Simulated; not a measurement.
**Energy, volume and coordination in Te4O**

Method: DFT PBE, scalar-relativistic, plane waves, PAW. All cells share a 420 eV cutoff and Γ-centred k meshes spaced about 0.3 Å⁻¹ or finer (0.25 for metals, 2π included). No spin polarisation.

These are static total energies at zero pressure. Rows are sorted by volume; energies count from the lowest form computed. Coordination counts Te atoms around O (those within 1.25 times the shortest such distance or 1.15 times the sum of covalent radii).

| row | form | source | atoms | coordination | V (Å³/atom) | gap on mesh (eV) | ΔE (meV/atom) |
| --- | --- | --- | --- | --- | --- | --- | --- |
| 1 | I-43m | invented | 5 | O 4 | 26.4 | 0 | ? |
| 2 | P4/mmm | invented | 5 | O 4 | 27.0 | 0 | 93 |
| 3 | Cmmm | invented | 5 | O 4 | 27.1 | 0 | 159 |
| 4 | P4/mmm | invented | 5 | O 2 | 28.5 | 0 | 0 |
| 5 | C2/m | invented | 5 | O 2 | 28.7 | 0 | 217 |
| 6 | P4/nmm | invented | 10 | O 4 | 29.0 | 0 | 85 |

The cell of row 1:

```cif
data_structure
_symmetry_space_group_name_H-M 'I-43m'
_symmetry_Int_Tables_number 217
_cell_length_a 6.4131
_cell_length_b 6.4131
_cell_length_c 6.4131
_cell_angle_alpha 90.000
_cell_angle_beta 90.000
_cell_angle_gamma 90.000
_cell_volume 263.75
loop_
_atom_site_label
_atom_site_type_symbol
_atom_site_symmetry_multiplicity
_atom_site_Wyckoff_symbol
_atom_site_fract_x
_atom_site_fract_y
_atom_site_fract_z
_atom_site_occupancy
Te1 Te 8 c 0.28538 0.28538 0.71462 1
O1 O 2 a 0.00000 0.00000 0.00000 1
```

**Question.** Estimate the missing energy, and say where the row ranks.

**Answer.** 197 meV/atom, which puts it above row 3 and below row 5. Counting Te atoms around O, row 1 has O 4 and the lowest form (row 4) has O 2.

An observed structure of this formula, if there is one, may be missing.

For metals, differences of a few meV/atom aren't resolved. No dispersion correction is applied, so the spacing and binding between layers, chains or molecules are poorly described (P4/mmm at 28.5 Å³/atom, P4/nmm), and this can change margins and order among such cells. These runs have no spin–orbit coupling, which can matter for Te. Cells relaxed within their symmetry can be saddle points. Some types were kept out of the candidates beforehand, so the set may lack a known form.

Run times: 13 of the runs behind this (1 unconverged or failed) lasted 7.5 s to 3.6 min of wall time each (median 86 s), on 1 to 3 threads of Intel Xeon 6975P-C (Granite Rapids). Among them: PBE cell relaxation (11 runs, 5 to 10 atoms), 7.5 s to 3.6 min each on one thread; PBE phonon run, 3.5 min on 3 threads. Launch command of the longest: `dft run input.yaml --threads 1 --pin off --max-ram 2560MiB --backend cpu --events-out ev --progress --plain --runs-dir out`. Each time covers all that its run computed. The hosts were shared with other jobs. The program was a development build.
